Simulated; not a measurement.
TlCl (Pm-3m): one-shot GW input and result

The calculation used G0W0@PBE, plasmon-pole screening, hard PAW set made for 700 eV (unnamed-code-dev).

Input files:

```yaml
crystal:
  lattice:
    - [3.8, 0.0, 0.0]
    - [0.0, 3.8, 0.0]
    - [0.0, 0.0, 3.8]
  atoms:
    - { symbol: Tl, position: [0.0, 0.0, 0.0] }
    - { symbol: Cl, position: [0.5, 0.5, 0.5] }
basis:
  precision: f64
  xc_grid: 2
  ecutwfc: 700
  ecutrho_ratio: 4
kpoints:
  mp_grid: { grid: [4, 4, 4], shift: [0, 0, 0] }
hamiltonian:
  xc: pbe
  dispersion: none
  pseudopotentials:
    kind: paw
    paw:
      Cl: "pseudopotentials/Cl.paw"
      Tl: "pseudopotentials/Tl.paw"
magnetization:
  spin_polarized: false
scf:
  lower_state_search: "off"
  max_iter: 200
  occupations: { method: fixed }
  convergence: { dr2_threshold: "1e-10 eV" }
output: {}
gw:
  n_empty_bands: 353
  ecut_chi: 200
  ecutfock_ratio: 2
  qp_bands: [v10, c2]
  plasmon_pole_fit_frequency: 15.85
```

Linearised quasiparticle energies, zero at the top filled Kohn-Sham level among these points. VB is the top filled band, CB the lowest empty one. Points in brackets are given in fractions of the reciprocal vectors.

```tsv
k	band	ε_KS (eV)	Σx − Vxc (eV)	Σc (eV)	Z	ε_QP (eV)
Γ	VB	-1.66	-4.22	2.79	0.76	-2.74
Γ	CB	7.72	4.49	-4.18	0.81	7.96
(0, 0, -0.5)	VB	0.00	-2.51	1.38	0.78	-0.88
(0, 0, -0.5)	CB	2.01	3.51	-3.23	0.82	2.24
Γ	VB-3	-4.63	-3.21	1.68	0.79	-5.84
Γ	VB-4	-9.75	-7.47	4.71	0.77	-11.87
Γ	CB+1	7.72	4.49	-4.18	0.81	7.96
```

The gap (direct at k = (0, 0, -0.5)) opens from 2.01 eV to 3.12 eV.

Electronic (ion-clamped) dielectric constant on this mesh, from the head of the inverse dielectric matrix: 5.8.

The cell is a model at fixed atoms and needn't be the relaxed known crystal. Spin-orbit coupling is left out. The mesh is coarse, so these are values at the stated settings, not converged ones. Band sums or response are cut, so the gap isn't at its basis limit. Filled d shells converge slowest, and with PAW files the limit can differ from the all-electron one by tenths of an eV. The gap is read on the mesh, and the crystal's band edges can lie off it. Meshes this coarse can overestimate the dielectric constant by a tenth and more.
